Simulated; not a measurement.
A relaxed cell of Sn5GeO6 is given with its symmetry left out. The cell was found from a structure generator's guess, not taken from experiment.

Computed with DFT PBE, scalar-relativistic, plane waves, PAW. Cutoff 420 eV, Γ-centred mesh, Gaussian smearing, no spin polarisation.

```cif
data_structure
_symmetry_space_group_name_H-M 'P 1'
_symmetry_Int_Tables_number 1
_cell_length_a 5.0953
_cell_length_b 5.4536
_cell_length_c 8.4380
_cell_angle_alpha 73.759
_cell_angle_beta 89.793
_cell_angle_gamma 89.975
_cell_volume 225.11
loop_
_atom_site_label
_atom_site_type_symbol
_atom_site_fract_x
_atom_site_fract_y
_atom_site_fract_z
_atom_site_occupancy
Sn1 Sn 0.24224 0.69527 0.66892 1
Sn2 Sn 0.23296 0.31358 0.33247 1
Sn3 Sn 0.77515 0.80440 0.33254 1
Sn4 Sn 0.77740 0.19331 0.66338 1
Sn5 Sn 0.76512 0.49404 0.00210 1
Ge1 Ge 0.19648 0.03564 0.98181 1
O1 O 0.98705 0.00918 0.49801 1
O2 O 0.04007 0.36216 0.83936 1
O3 O 0.99246 0.60001 0.18073 1
O4 O 0.03639 0.50622 0.50717 1
O5 O 0.97840 0.87297 0.84308 1
O6 O 0.97628 0.11323 0.15042 1
```

Formation energies are uncorrected and refer to the elements' standard structures at the same level (O₂ as a molecule). The references include grey tin.

Q: Find its symmetry and describe it.

A: P1 (No. 1). Conventional cell: a = 5.095 Å, b = 5.454 Å, c = 8.438 Å, α = 73.8°, β = 89.8°, γ = 90.0°. Sn on its first site is surrounded by 4 O at 2.20–2.38 Å; Sn on its second site has 3 O at 2.11–2.27 Å and 1 O at 2.49 Å; Ge has 3 O at 1.95–2.01 Å; around O on its first site lie 4 Sn at 2.21–2.31 Å and 4 O at 2.73–2.83 Å; 8 more sites not described.

Q: How far does it lie from the elements in energy?

A: −1.227 eV/atom. It lies below the elements, which doesn't yet make it stable against other compounds or structures.

Q: Is it a metal?

A: No, the gap on the 6×6×4 mesh is 0.74 eV.

The last run used a 6×6×4 mesh (in the run's order of axes) for its 12-atom cell and Gaussian smearing of 0.02 eV. No dispersion correction is applied, so the spacing and binding between layers, chains or molecules are poorly described. Kohn–Sham gaps at this level usually fall short of measured ones. This cell was reached by moving the atoms of another relaxed cell at random and relaxing again, last within the group found; it had no such test of its own.

Wall times with 12 atoms in the input, where recorded: PBE single point, 8.4 s; PBE cell relaxation, 2 min. They ran on 4 threads of Arm Neoverse V1. Launch command: `dft run input.yaml --threads 4 --pin off --max-ram 8192MiB --backend cpu --events-out ev --progress --plain --runs-dir out`. The times give a sense of scale, and aren't a controlled comparison. The hosts were shared, so the times are rough. The program was a development build.
